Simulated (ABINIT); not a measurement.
# CuO (F-43m) in ABINIT: convergence with k mesh

Aim: find how far k mesh must go before the results for CuO settle, at PBE. This setting moves, with any that are tied to it; all else stays.

All numbers are computed with ABINIT 10.8.3 (patched build); they aren't measurements. Logs are shortened: lines on timing, memory, paths and dates and some standing lists are left out, and cuts for length are marked. The log counts tension as positive stress, the text compression.

### 1 Starting point

The structure is cubic, space group F-43m (No. 216). The conventional cell has a = 4.655 Å, b = 4.655 Å, c = 4.655 Å, α = 90.00°, β = 90.00°, γ = 90.00°. Around Cu (site symmetry -43m) lie 4 O at 2.02 Å. Around O (site symmetry -43m) lie 4 Cu at 2.02 Å.

Measurements of this composition are mostly on another form, of space group No. 15.

### 2 With k mesh 2 × 2 × 2

File run.abi:

```
# Pseudopotentials
pp_dirpath "./"
pseudos "Cu.GGA_PBE-JTH.xml, O.GGA_PBE-JTH.xml"

# Structure
acell 3*1.0 Angstrom
rprim
     0.0000000000     2.3272527300     2.3272527300
     2.3272527300     0.0000000000     2.3272527300
     2.3272527300     2.3272527300     0.0000000000
ntypat 2
znucl 29 8
natom 2
typat 1 2
xred
     0.0000000000     0.0000000000     0.0000000000
     0.2500000000     0.2500000000     0.2500000000

# Plane-wave basis
ecut 707.496042 eV
pawecutdg 48.0
pawxcdev 0

# k points
kptopt 1
ngkpt 2 2 2
nshiftk 1
shiftk 0.0 0.0 0.0

# Exchange and correlation
ixc 11

# Bands and occupations
nband 17
occopt 3
tsmear 0.00183747

# SCF cycle
nstep 100
tolvrs 1.0e-9

# Output
iomode 3
prtwf 0
prtden 0
prteig 0
prtebands 0
enunit 1
```

Potentials or basis: JTH PAW PBE v2.0.

Launch:

```bash
$ mpirun --bind-to none -np 3 abinit run.abi > log 2>&1
```

run.abo:

```text
.Version 10.8.3 of ABINIT
 Symmetries : space group F-4 3 m (#216); Bravais cF (face-center cubic)
================================================================================
 Values of the parameters that define the memory need of the present run
     intxc =       0    ionmov =       0      iscf =      17    lmnmax =      18
     lnmax =       6     mgfft =      30  mpssoang =       3    mqgrid =    3001
     natom =       2  nloc_mem =       2    nspden =       1   nspinor =       1
    nsppol =       1      nsym =      24    n1xccc =       1    ntypat =       2
    occopt =       3   xclevel =       2
       mpw =         545          nfft =       27000          nkpt =           3
Pmy_natom=         1
 PAW method is used; the additional fine FFT grid is defined by:
   mgfftf=        40    nfftf =     64000
================================================================================
================================================================================

--------------------------------------------------------------------------------
------------- Echo of variables that govern the present computation ------------
--------------------------------------------------------------------------------
 -outvars: echo values of preprocessed input variables --------
            acell      1.8897261259E+00  1.8897261259E+00  1.8897261259E+00 Bohr
              amu      6.35460000E+01  1.59994000E+01
             ecut      2.60000000E+01 Hartree
           enunit           1
              ixc          11
         kptrlatt        2    0    0      0    2    0      0    0    2
          kptrlen      1.24390556E+01
            natom           2
            nband          17
            ngfft          30      30      30
          ngfftdg          40      40      40
             nkpt           3
            nstep         100
             nsym          24
           ntypat           2
           occopt           3
        pawecutdg      4.80000000E+01 Hartree
         pawxcdev           0
           prtden           0
        prtebands           0
           prteig           0
            prtwf           0
            rprim      0.0000000000E+00  2.3272527300E+00  2.3272527300E+00
                       2.3272527300E+00  0.0000000000E+00  2.3272527300E+00
                       2.3272527300E+00  2.3272527300E+00  0.0000000000E+00
          spgroup         216
           tolvrs      1.00000000E-09
           tsmear      1.83747000E-03 Hartree
            typat      1  2
           useylm           1
           xangst      0.0000000000E+00  0.0000000000E+00  0.0000000000E+00
                       1.1636263650E+00  1.1636263650E+00  1.1636263650E+00
            xcart      0.0000000000E+00  0.0000000000E+00  0.0000000000E+00
                       2.1989351427E+00  2.1989351427E+00  2.1989351427E+00
             xred      0.0000000000E+00  0.0000000000E+00  0.0000000000E+00
                       2.5000000000E-01  2.5000000000E-01  2.5000000000E-01
            znucl       29.00000    8.00000

================================================================================

 chkinp: Checking input parameters for consistency.

================================================================================
== DATASET  1 ==================================================================

--- !DatasetInfo
iteration_state: {dtset: 1, }
dimensions: {natom: 2, nkpt: 3, mband: 17, nsppol: 1, nspinor: 1, nspden: 1, mpw: 545, }
cutoff_energies: {ecut:  26.0, pawecutdg:  48.0, }
electrons: {nelect:   2.50000000E+01, charge:   0.00000000E+00, occopt:   3.00000000E+00, tsmear:   1.83747000E-03, }
meta: {optdriver: 0, ionmov: 0, optcell: 0, iscf: 17, paral_kgb: 0, }
...

 Exchange-correlation functional for the present dataset will be:
  GGA: Perdew-Burke-Ernzerhof functional - ixc=11
  J.P.Perdew, K.Burke, M.Ernzerhof, PRL 77, 3865 (1996)

 Real(R)+Recip(G) space primitive vectors, cartesian coordinates (Bohr,Bohr^-1):
 R(1)=  0.0000000  4.3978703  4.3978703  G(1)= -0.1136914  0.1136914  0.1136914
 R(2)=  4.3978703  0.0000000  4.3978703  G(2)=  0.1136914 -0.1136914  0.1136914
[... 85 lines left out ...]
- [  0.00000000E+00,   3.32546175E-04,   0.00000000E+00, ]
- [  0.00000000E+00,   0.00000000E+00,   3.32546175E-04, ]
pressure_GPa:  -9.7838E+00
xred      :
- [  0.0000E+00,   0.0000E+00,   0.0000E+00, Cu]
- [  2.5000E-01,   2.5000E-01,   2.5000E-01,  O]
cartesian_forces: # hartree/bohr
- [ -0.00000000E+00,  -0.00000000E+00,  -0.00000000E+00, ]
- [ -0.00000000E+00,  -0.00000000E+00,  -0.00000000E+00, ]
force_length_stats: {min:   0.00000000E+00, max:   0.00000000E+00, mean:   0.00000000E+00, }
...

 Integrated electronic density in atomic spheres:
 ------------------------------------------------
 Atom  Sphere_radius  Integrated_density
    1        2.00090         17.23558716
    2        1.41465          4.46273642

================================================================================

 ----iterations are completed or convergence reached----

 Mean square residual over all n,k,spin=   26.404E-14; max=  10.137E-13
 reduced coordinates (array xred) for    2 atoms
       0.000000000000      0.000000000000      0.000000000000
       0.250000000000      0.250000000000      0.250000000000
 rms dE/dt=  0.0000E+00; max dE/dt=  0.0000E+00; dE/dt below (all hartree)
    1       0.000000000000      0.000000000000      0.000000000000
    2       0.000000000000      0.000000000000      0.000000000000

 cartesian coordinates (angstrom) at end:
    1      0.00000000000000     0.00000000000000     0.00000000000000
    2      1.16362636500000     1.16362636500000     1.16362636500000

 cartesian forces (hartree/bohr) at end:
    1     -0.00000000000000    -0.00000000000000    -0.00000000000000
    2     -0.00000000000000    -0.00000000000000    -0.00000000000000
 frms,max,avg= 0.0000000E+00 0.0000000E+00   0.000E+00  0.000E+00  0.000E+00 h/b

 cartesian forces (eV/Angstrom) at end:
    1     -0.00000000000000    -0.00000000000000    -0.00000000000000
    2     -0.00000000000000    -0.00000000000000    -0.00000000000000
 frms,max,avg= 0.0000000E+00 0.0000000E+00   0.000E+00  0.000E+00  0.000E+00 e/A
 length scales=  1.889726125908  1.889726125908  1.889726125908 bohr
              =  1.000000000000  1.000000000000  1.000000000000 angstroms
 Fermi (or HOMO) energy (eV) =   3.33862   Average Vxc (eV)= -10.11687
 Eigenvalues (   eV  ) for nkpt=   3  k points:
 kpt#   1, nband= 17, wtk=  0.12500, kpt=  0.0000  0.0000  0.0000 (reduced coord)
-108.71393  -66.09134  -66.09134  -66.09134  -15.03189   -1.14076   -1.14076   -1.14076
   1.38254    1.38254    3.98421    3.98421    3.98421    4.01557   16.89211   16.89211
  16.89211
 prteigrs : prtvol=0 or 1, do not print more k-points.

--- !EnergyTerms
iteration_state     : {dtset: 1, }
comment             : Components of total free energy in Hartree
kinetic             :  1.83691347632283E+01
hartree             :  5.94303586983178E+01
xc                  : -5.58346697668758E+00
Ewald energy        : -1.13863729178574E+02
psp_core            :  6.14320708690892E+00
local_psp           : -1.47497866965001E+02
PAW spherical_terms : -3.10526929773309E+01
internal            : -2.14055055549138E+02
'-kT*entropy'       : -1.38467167800404E-03
total_energy        : -2.14056440220816E+02
total_energy_eV     : -5.82477247328838E+03
...

--- !EnergyTermsDC
iteration_state     : {dtset: 1, }
comment             : '"Double-counting" decomposition of free energy'
band_energy         : -2.32429700371587E+01
Ewald energy        : -1.13863729178574E+02
psp_core            :  6.14320708690892E+00
xc_dc               : -5.77893653524453E+01
PAW spherical_terms : -2.53021995704616E+01
internal            : -2.14055057051731E+02
'-kT*entropy'       : -1.38467167800404E-03
total_energy_dc     : -2.14056441723409E+02
total_energy_dc_eV  : -5.82477251417600E+03
...

--- !EnergyTermsWithPAWCore
iteration_state     : {dtset: 1, }
comment             : 'Components of total free energy, including PAW core contributions'
Total energy        : -1.73019173720850E+03
Total energy DC     : -1.73019173871109E+03
Total energy (eV)   : -4.70809156407853E+04
Total energy DC (eV): -4.70809156816729E+04
...

 Cartesian components of stress tensor (hartree/bohr^3)
  sigma(1 1)=  3.32546175E-04  sigma(3 2)=  0.00000000E+00
  sigma(2 2)=  3.32546175E-04  sigma(3 1)=  0.00000000E+00
  sigma(3 3)=  3.32546175E-04  sigma(2 1)=  0.00000000E+00

-Cartesian components of stress tensor (GPa)         [Pressure= -9.7838E+00 GPa]
- sigma(1 1)=  9.78384625E+00  sigma(3 2)=  0.00000000E+00
- sigma(2 2)=  9.78384625E+00  sigma(3 1)=  0.00000000E+00
- sigma(3 3)=  9.78384625E+00  sigma(2 1)=  0.00000000E+00

== END DATASET(S) ==============================================================
================================================================================

 -outvars: echo values of variables after computation  --------
            acell      1.8897261259E+00  1.8897261259E+00  1.8897261259E+00 Bohr
           etotal     -2.1405644172E+02
            fcart     -0.0000000000E+00 -0.0000000000E+00 -0.0000000000E+00
                      -0.0000000000E+00 -0.0000000000E+00 -0.0000000000E+00
            rprim      0.0000000000E+00  2.3272527300E+00  2.3272527300E+00
                       2.3272527300E+00  0.0000000000E+00  2.3272527300E+00
                       2.3272527300E+00  2.3272527300E+00  0.0000000000E+00
           strten      3.3254617497E-04  3.3254617497E-04  3.3254617497E-04
                       0.0000000000E+00  0.0000000000E+00  0.0000000000E+00
           xangst      0.0000000000E+00  0.0000000000E+00  0.0000000000E+00
                       1.1636263650E+00  1.1636263650E+00  1.1636263650E+00
             xred      0.0000000000E+00  0.0000000000E+00  0.0000000000E+00
                       2.5000000000E-01  2.5000000000E-01  2.5000000000E-01
 Calculation completed.
```

Wall time 4.2 s (3 MPI ranks of Arm Neoverse V1, shared host); peak memory 0.27 GiB.

Results:

- Free energy: -5824.7725 eV
- Pressure: -9.8 GPa
- Band gap on the k mesh: none (metal or under the smearing width)
- Valence electrons inside the program's atomic spheres: Cu 17.24; O 4.46

### 3 With k mesh 3 × 3 × 3

Changes to run.abi since step 2:

```diff
@@ -25,3 +25,3 @@
 kptopt 1
-ngkpt 2 2 2
+ngkpt 3 3 3
 nshiftk 1
```

Potentials or basis: JTH PAW PBE v2.0.

Launch:

```bash
$ mpirun --bind-to none -np 4 abinit run.abi > log 2>&1
```

It took 4.2 s on 4 MPI ranks of Arm Neoverse V1, shared host; peak memory 0.36 GiB.

Results (log left out):

- Free energy: -5825.0101 eV
- Pressure: -9.6 GPa
- Band gap on the k mesh: none (metal or under the smearing width)
- Valence electrons inside the program's atomic spheres: Cu 17.23; O 4.45

### 4 With k mesh 4 × 4 × 4

Changes to run.abi since step 3:

```diff
@@ -25,3 +25,3 @@
 kptopt 1
-ngkpt 3 3 3
+ngkpt 4 4 4
 nshiftk 1
```

Launch:

```bash
$ mpirun --bind-to none -np 4 abinit run.abi > log 2>&1
```

It took 5.5 s on 4 MPI ranks of Arm Neoverse V1, shared host; peak memory 0.36 GiB.

It converged, with:

* Free energy: -5825.0244 eV
* Pressure: -9.9 GPa
* Band gap on the k mesh: none (metal or under the smearing width)
* Valence electrons inside the program's atomic spheres: Cu 17.23; O 4.44

### 5 With k mesh 6 × 6 × 6

Changes to run.abi since step 4:

```diff
@@ -25,3 +25,3 @@
 kptopt 1
-ngkpt 4 4 4
+ngkpt 6 6 6
 nshiftk 1
```

Launch:

```bash
$ mpirun --bind-to none -np 4 abinit run.abi > log 2>&1
```

Wall time 7.7 s (4 MPI ranks of Arm Neoverse V1, shared host); peak memory 0.36 GiB.

The run converged. Its results:

```yaml
Free_energy: -5824.9884 eV
Pressure: -9.7 GPa
Band_gap_on_the_k_mesh: none (metal or under the smearing width)
Valence_electrons_inside_the_program's_atomic_spheres: Cu 17.22; O 4.45
```

### 6 With k mesh 8 × 8 × 8

Changes to run.abi since step 5:

```diff
@@ -25,3 +25,3 @@
 kptopt 1
-ngkpt 6 6 6
+ngkpt 8 8 8
 nshiftk 1
```

Potentials or basis: JTH PAW PBE v2.0.

Launch:

```bash
$ mpirun --bind-to none -np 4 abinit run.abi > log 2>&1
```

Wall time 10 s (4 MPI ranks of Arm Neoverse V1, shared host); peak memory 0.36 GiB.

It converged, with:

| Quantity | Value |
| --- | --- |
| Free energy | -5824.9989 eV |
| Pressure | -9.9 GPa |
| Band gap on the k mesh | none (metal or under the smearing width) |
| Valence electrons inside the program's atomic spheres | Cu 17.23; O 4.44 |

### 7 With k mesh 9 × 9 × 9

Changes to run.abi since step 6:

```diff
@@ -25,3 +25,3 @@
 kptopt 1
-ngkpt 8 8 8
+ngkpt 9 9 9
 nshiftk 1
```

Launch:

```bash
$ mpirun --bind-to none -np 4 abinit run.abi > log 2>&1
```

Wall time 12 s (4 MPI ranks of Arm Neoverse V1, shared host); peak memory 0.36 GiB.

The run converged. Its results:

```yaml
Free_energy: -5824.9975 eV
Pressure: -9.8 GPa
Band_gap_on_the_k_mesh: none (metal or under the smearing width)
Valence_electrons_inside_the_program's_atomic_spheres: Cu 17.23; O 4.44
```

### 8 With k mesh 10 × 10 × 10

Changes to run.abi since step 7:

```diff
@@ -25,3 +25,3 @@
 kptopt 1
-ngkpt 9 9 9
+ngkpt 10 10 10
 nshiftk 1
```

Launch:

```bash
$ mpirun --bind-to none -np 4 abinit run.abi > log 2>&1
```

Run time: 13 s. Hardware: 4 MPI ranks of Arm Neoverse V1, shared host; peak memory 0.36 GiB.

It converged, with:

```
Free energy                                           : -5824.9963 eV
Pressure                                              : -9.8 GPa
Band gap on the k mesh                                : none (metal or under the smearing width)
Valence electrons inside the program's atomic spheres : Cu 17.23; O 4.44
```

### 9 With k mesh 12 × 12 × 12

Changes to run.abi since step 8:

```diff
@@ -25,3 +25,3 @@
 kptopt 1
-ngkpt 10 10 10
+ngkpt 12 12 12
 nshiftk 1
```

Potentials or basis: JTH PAW PBE v2.0.

Launch:

```bash
$ mpirun --bind-to none -np 4 abinit run.abi > log 2>&1
```

It took 18 s on 4 MPI ranks of Arm Neoverse V1, shared host; peak memory 0.4 GiB.

Results (log left out):

```
Free energy                                           : -5824.9968 eV
Pressure                                              : -9.8 GPa
Band gap on the k mesh                                : none (metal or under the smearing width)
Valence electrons inside the program's atomic spheres : Cu 17.23; O 4.44
```

### 10 With k mesh 15 × 15 × 15

Changes to run.abi since step 9:

```diff
@@ -25,3 +25,3 @@
 kptopt 1
-ngkpt 12 12 12
+ngkpt 15 15 15
 nshiftk 1
```

Launch:

```bash
$ mpirun --bind-to none -np 4 abinit run.abi > log 2>&1
```

Run time: 25 s. Hardware: 4 MPI ranks of Arm Neoverse V1, shared host; peak memory 0.44 GiB.

Results (log left out):

* Free energy: -5824.9969 eV
* Pressure: -9.8 GPa
* Band gap on the k mesh: none (metal or under the smearing width)
* Valence electrons inside the program's atomic spheres: Cu 17.23; O 4.44

### 11 Summary

```tsv
k mesh	energy less the tightest run, at zero smearing (meV/atom)	pressure (GPa)	SCF cycles	CPU time (s)
2 × 2 × 2	115.97	-9.78	18	12
3 × 3 × 3	-2.70	-9.62	16	16
4 × 4 × 4	-13.05	-9.87	18	22
6 × 6 × 6	5.67	-9.74	20	30
8 × 8 × 8	-1.40	-9.91	17	40
9 × 9 × 9	-0.55	-9.85	20	49
10 × 10 × 10	0.56	-9.80	17	53
12 × 12 × 12	0.12	-9.85	16	70
15 × 15 × 15	0.00	-9.83	15	100
```

Against the tightest run, the energy stays within 1 meV/atom from 9 × 9 × 9 on; the pressure stays within 0.1 GPa from 4 × 4 × 4 on. Meshes of other sizes hit other points, so gaps and Fermi surfaces needn't settle smoothly. The tightest run that finished is the yardstick and may itself not be fully converged.

Caveats: an odd number of electrons without spin polarisation forces a metal; a magnetic or distorted state may lie lower; the run has no spin polarisation; semilocal functionals often make such compounds metallic where correlation or magnetic order opens a gap, which also shifts bond lengths.
